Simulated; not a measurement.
Structures of Ga₃W: which is lowest?

Plane-wave DFT with scalar-relativistic PAW potentials, cutoff 420 eV, Γ-centred meshes chosen by cell and gap, Gaussian smearing with energies taken to zero width. Every cell was relaxed (cell and atoms) in a run of its own, within the symmetry of its start. Functional: PBE.

Relaxed structures (starts from databases or built by putting these elements on another compound's sites):
A. P4/mmm, 4 atoms in the computed cell, a = 4.278 Å, c = 3.454 Å; sites (symmetry × multiplicity) Ga 4/mmm × 1 + mmm. × 2, W 4/mmm × 1; start: built
B. P6_3/mmc, 8 atoms in the computed cell, a = 5.485 Å, c = 4.851 Å; sites (symmetry × multiplicity) Ga mm2 × 6, W -6m2 × 2; start: built
C. Pm-3n, 8 atoms in the computed cell, a = 5.052 Å; sites (symmetry × multiplicity) Ga -4m.2 × 6, W m-3. × 2; start: built
D. Pm-3m, 4 atoms in the computed cell, a = 3.982 Å; sites (symmetry × multiplicity) Ga 4/mm.m × 3, W m-3m × 1; start: built

Question: Rank them by energy. Could pressure change the order?

Answer:
| structure | group | E − E(lowest) (meV/atom) | V (Å³/atom) | gap on mesh (eV) |
| --- | --- | --- | --- | --- |
| B | P6_3/mmc | 0.0 | 15.80 | 0.00 |
| C | Pm-3n | 34 | 16.11 | 0.00 |
| A | P4/mmm | 48 | 15.81 | 0.00 |
| D | Pm-3m | 89 | 15.79 | 0.00 |

B is lowest, 34 meV/atom under C. The two lowest differ in volume by under 3 %, too little for a first-order estimate of what pressure does to that pair (other pairs aren't weighed here); with rigid cells even 3 % in favour of the higher one would need about 12 GPa. Other structures may lie lower than all of these, and vibrations aren't counted.

Spin-orbit coupling is left out, which matters for the bands of heavy elements.

Time and hardware: 4 timed runs behind this (PBE cell relaxation; inputs of 4 to 8 atoms) took 42 s to 3.8 min of wall time each, on one thread of Arm Neoverse V1 or Intel Xeon 6975P-C (Granite Rapids). Launch command: `dft run input.yaml --threads 1 --pin off --max-ram 2560MiB --backend cpu --events-out ev --progress --plain --runs-dir out`. The hosts were shared with other jobs. The program was a development build.
